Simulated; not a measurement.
## Two states of V

```
V
1.0
     1.93463    1.93463    3.86926
     3.86926    1.93463    1.93463
     1.93463    3.86926    1.93463
V
2
Direct
  0.00000 0.00000 0.00000
  0.50000 0.50000 0.50000
```

Method: r2SCAN, with U_eff = 5.61 eV on V d (all-electron-ortho-atomic projectors); PAW, plane waves to 500 eV, 8×8×8 Γ-centred mesh, fermi-dirac occupations (width 0.0658 eV), atoms fixed.

State A: V1 up, V2 up (collinear spin). State B: V1 down, V2 up (collinear spin).

Which state is lower, and how do they differ?

State B is lower by 553.0 meV an atom at zero smearing.

| state | free energy (meV/atom) | largest moment in a small sphere (μB) | net moment (μB/cell) | gap on mesh (eV) | pressure (GPa) | largest force (eV/Å) |
| --- | --- | --- | --- | --- | --- | --- |
| A | 552.8 | 2.64 | 6.00 | 0.37 | 55.4 | 0.00 |
| B | 0.0 | 2.92 | 0.00 | 1.07 | 44.4 | 0.00 |

Origin: a known structure type with other elements, at an estimated volume, so it need not be a known compound. Caveats: atoms or cell far from equilibrium.

Of two timed runs behind this (inputs of 2 atoms), the shorter took 2.2 min of wall time and the longer 2.7 min, on one thread (processor not recorded). The program was a development build.
